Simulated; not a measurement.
This CsGeCl3 structure is the end of a relaxation. The cell was found from a structure generator's guess, not taken from experiment.

Computed with DFT PBE, scalar-relativistic, plane waves, PAW. Cutoff 420 eV, Γ-centred mesh, Gaussian smearing, no spin polarisation.

```yaml
crystal:
  lattice:
    - [5.97286, 0.00000, 0.00000]
    - [-2.98643, 5.17265, 0.00000]
    - [0.00000, 0.00000, 6.64325]
  atoms:
    - { symbol: Cs, position: [0.00000, 0.00000, 0.50000] }
    - { symbol: Ge, position: [0.00000, 0.00000, 0.00000] }
    - { symbol: Cl, position: [0.50000, 0.00000, 0.00000] }
    - { symbol: Cl, position: [0.00000, 0.50000, 0.00000] }
    - { symbol: Cl, position: [0.50000, 0.50000, 0.00000] }
```

Energies over the elements count from the elements' standard structures at the same level (Cl₂ as a molecule), with no fitted energy shifts.

Task: Find its symmetry and describe it.

Result: P6/mmm (No. 191). Conventional cell: a = 5.973 Å, c = 6.643 Å. Cs is surrounded by 2 Ge at 3.32 Å; around Ge lie 6 Cl at 2.99 Å and 2 Cs at 3.32 Å; Cl is surrounded by 4 Cl at 2.99 Å and 2 Ge at 2.99 Å.

Task: How far does it lie from the elements in energy?

Result: −0.34 eV/atom. It lies below the elements, which doesn't yet make it stable against other compounds or structures.

Task: Is it a metal?

Result: Yes, bands cross the Fermi level on the 9×9×6 mesh.

The last run used a 9×9×6 mesh (in the run's order of axes) for its 5-atom cell and Gaussian smearing of 0.10 eV. The cell is a metal run without spin; a magnetic state may lie lower. A structure relaxed within its symmetry needn't be a true minimum.

Wall time of the runs with 5 atoms in the input, where recorded: PBE single point, 3.2 s; PBE cell relaxation (3 runs), 7.8 to 24 s each. They ran on one thread of Intel Xeon Platinum 8559C (Emerald Rapids). Launch command: `dft run input.yaml --threads 1 --pin off --max-ram 2048MiB --backend cpu --events-out ev --progress --plain --runs-dir out`. The times give a sense of scale, and aren't a controlled comparison. The hosts were shared, and the program was a development build.
